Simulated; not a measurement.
# Polymorphs of HfC₃

Method: DFT PBE, scalar-relativistic, plane waves, PAW. All cells share a 420 eV cutoff and Γ-centred k meshes spaced at most about 0.3 Å⁻¹ (about 0.25 or finer for metals, 2π included). No spin polarisation.

The zero of energy is the elements' standard structures at the same level; no fitted shifts are applied.

Temperature and zero-point effects are left out. Only the structures computed here compete, so a lower one can exist. For metals, differences of a few meV/atom aren't resolved. These runs have no spin–orbit coupling, which can matter for Hf. The reference form of C is held partly by dispersion forces, which this level lacks.

Invented guesses were relaxed alike, and ends that match in structure were merged. ΔE counts from the first row. Coordination counts C atoms around Hf (those within 1.25 times the shortest such distance or 1.15 times the sum of covalent radii; a plus sign parts nearer from farther groups). The ends were matched against large subsets of the Crystallography Open Database and the Materials Project, so a missing match doesn't prove that a structure is unreported.

```csv
#,reached from,type and space group,atoms,Å³/atom,coordination,ΔE (meV/atom),gap on mesh (eV),in databases
1,Ni3Sn (D0_19) type (P6_3/mmc),P6_3/mmc (No. 194),8,11.1,Hf 6,0,0.00,no match
2,CdHg3 type (I4/mmm),"TiAl3 (D0_22), I4/mmm (No. 139)",4,9.8,Hf 4+8,986,0.00,no match
3,Cu3Au (L1_2) type (Pm-3m),"Cu3Au (L1_2), Pm-3m (No. 221)",4,9.6,Hf 12,988,0.00,no match
4,A15 type (Pm-3n),"A15, Pm-3n (No. 223)",8,9.8,Hf 12,1142,0.00,no match
5,BiF3 (D0_3) type (Fm-3m),"BiF3 (D0_3), Fm-3m (No. 225)",4,10.1,Hf 8+6,1431,0.00,no match
6,ReO3 type (Pm-3m),"ReO3, Pm-3m (No. 221)",4,20.4,Hf 6,2052,0.00,no match
```

The lowest: Space group P6_3/mmc (No. 194), hexagonal, a = 4.449 Å, c = 5.177 Å. Hf has 6 C at 2.27 Å; C has 2 C at 1.45 Å and 2 Hf at 2.27 Å. Its energy over the elements is +0.80 eV/atom. It can't be a ground state, since the elements alone are lower. An observed structure of this formula, if there is one, may be missing.

```xyz
8
Lattice="4.4494 0.0000 0.0000 -2.2247 3.8533 0.0000 0.0000 0.0000 5.1767" Properties=species:S:1:pos:R:3 pbc="T T T"
Hf    0.0000    2.5688    1.2942
Hf    2.2247    1.2844    3.8825
C     2.2247    3.0177    1.2942
C    -1.5011    3.4355    3.8825
C     0.7236    0.4178    1.2942
C     0.0000    0.8355    3.8825
C     3.7258    0.4178    1.2942
C     1.5011    3.4355    3.8825
```

The second: Space group I4/mmm (No. 139), tetragonal, a = 3.151 Å, c = 7.892 Å. Hf is surrounded by 4 C at 2.23 Å, 8 C at 2.52 Å and 4 Hf at 3.15 Å; around C on a site of symmetry -4m2 lie 4 C at 2.23 Å, 4 C at 2.52 Å and 4 Hf at 2.52 Å; C on a site of symmetry 4/mmm has 4 Hf at 2.23 Å and 8 C at 2.52 Å. Counting C atoms around Hf, the first has Hf 6 and the second has Hf 4+8. The first holds C–C units of three or more atoms (shortest 1.45 Å); in the second the shortest C–C distance is 2.23 Å. Cells relaxed within their symmetry can be saddle points. Some types were kept out of the candidates beforehand, so the set may lack a known form.
